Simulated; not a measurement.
The calculation used DFT PBE, scalar-relativistic, plane waves, PAW. The final run on the 3-atom cell used 420 eV, a Γ-centred 12×12×6 mesh, 0.10 eV smearing and no spin polarisation.

Formation energies are uncorrected and count from the elements' standard states at the same level.

Q: Find a candidate trigonal metal that holds I and 1 more element, with a formation energy near −0.14 eV/atom and a density near 8.88 g/cm³, in a cell of 3 atoms.

A: Hg2I, space group P-3m1 (No. 164). Hg has 3 Hg at 2.99 Å and 3 I at 3.33 Å; I is surrounded by 6 Hg at 3.33 Å.

```
CELL_PARAMETERS angstrom
4.42147 0.00000 0.00000
-2.21074 3.82911 0.00000
0.00000 0.00000 5.83132
ATOMIC_POSITIONS crystal
Hg 0.33333 0.66667 0.36629
Hg 0.66667 0.33333 0.63371
I 0.00000 0.00000 0.00000
```

The volume per atom is 32.91 Å³ and the density is 8.88 g/cm³. The formation energy is −0.14 eV/atom. The gap on the 12×12×6 mesh of the 3-atom cell is 0 eV (a metal).

It was reached by relaxing an invented guess, and it needn't be the stable form of this composition. Other answers may fit too; this one was computed.

These runs have no spin–orbit coupling, which can matter for Hg and I. An odd number of electrons in the primitive cell allows no gap without spin; a larger cell or a magnetic state could open one. The reference form of I is held partly by dispersion forces, which this level lacks. A later test with randomly moved atoms came back to the same energy, though modes that don't fit the test's cell weren't probed.

Cost: of two of the runs behind this (PBE cell relaxation; inputs of 3 atoms), the shorter took 27 s of wall time and the longer 60 s, on one thread of Arm Neoverse V2. Launch command: `dft run input.yaml --threads 1 --pin off --max-ram 2560MiB --backend cpu --events-out ev --progress --plain --runs-dir out`. The hosts were shared with other jobs. The program was a development build.
